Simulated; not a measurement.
GdBi in the zincblende structure

Level of theory: DFT, HSE06, scalar-relativistic, collinear spin; plane waves to 420 eV with PAW datasets, Γ-centred 4×4×4 mesh, 0.05 eV Gaussian smearing; PAW files: the program's generated set soft_2.

```xyz
2
Lattice="0.0000 3.5620 3.5620 3.5620 0.0000 3.5620 3.5620 3.5620 0.0000" Properties=species:S:1:pos:R:3 pbc="T T T"
Gd    0.0000    0.0000    0.0000
Bi    1.7810    1.7810    1.7810
```

This is a trial structure: such lanthanide and actinide compounds mostly take the rock-salt structure.

Magnetic state: ferromagnetic, site spin moments Gd 7.06; Bi -0.06 μB.

Task: Which orbitals make up the states within about 0.6 eV of each band edge?

Result: Valence edge: Bi 6p 69 %, Gd 5d 29 %. Conduction edge: Gd 5d 93 %. Shares are among the projected shells; the gap is 1.71 eV.

Density of states (tetrahedra, averaged over 0.3 eV; states/eV per cell of 2 atoms; energy in eV from the Fermi level; projections on Löwdin-orthogonalised atomic orbitals, summed over sites):

```
    E  total  Bi 6p  Gd 5d up  Gd 5d down  Gd 6s  Gd 4f down
-3.10   0.00   0.00      0.00        0.00   0.00        0.00
-2.80   0.70   0.45      0.09        0.03   0.12        0.00
-2.50   5.23   3.34      0.46        0.38   0.91        0.01
-2.20   0.65   0.40      0.04        0.09   0.10        0.00
-1.90   0.73   0.50      0.13        0.06   0.03        0.00
-1.60   4.11   2.80      0.81        0.33   0.08        0.01
-1.30   5.04   3.26      0.91        0.76   0.02        0.02
-1.00   3.53   2.65      0.22        0.57   0.00        0.03
-0.70   0.00   0.00      0.00        0.00   0.00        0.00
-0.40   0.00   0.00      0.00        0.00   0.00        0.00
-0.10   0.00   0.00      0.00        0.00   0.00        0.00
 0.20   0.00   0.00      0.00        0.00   0.00        0.00
 0.50   0.00   0.00      0.00        0.00   0.00        0.00
 0.80   0.05   0.00      0.04        0.00   0.00        0.00
 1.10   0.68   0.03      0.58        0.00   0.00        0.00
 1.40   1.31   0.05      0.91        0.21   0.02        0.00
 1.70   1.88   0.06      0.88        0.67   0.08        0.02
 2.00   2.58   0.10      1.42        0.68   0.14        0.06
 2.30   3.10   0.11      1.94        0.53   0.23        0.11
 2.60   3.99   0.13      2.06        1.08   0.20        0.29
 2.90   3.75   0.09      0.38        1.73   0.31        0.93
```

Formal charges Gd³⁺, Bi³⁻ leave Gd³⁺ with an open 4f⁷ shell. A part-filled shell gives a gap only if something splits it: here on each such atom exchange fills one spin channel and leaves the other empty, so the half-filled shell acts almost as a closed one, and the gap is 1.71 eV.

The valence edge mixes anion p with metal states, so the bond is partly covalent and the gap isn't a plain transfer from Bi to Gd.

Hund's first rule gives Gd³⁺ with 7 f electrons 7 unpaired spins, a spin moment of 7 μB; the run has 7.06 μB on Gd (atomic spheres) and 7.02 f electrons on orthogonalised orbitals. The moment is close to the ion's, so in this run the shell is localised and nearly fully polarised.

For elements this heavy, spin–orbit coupling would shift levels and gaps; it isn't included here. The run wasn't fully tested for a lower electronic state. Site moments are of spin, integrated over atomic spheres. No antiparallel order was tried.

Timing: the HSE06 single point behind this (2 atoms in its input) needed 4.9 min of wall time on 4 threads (processor not recorded). The program was a development build.
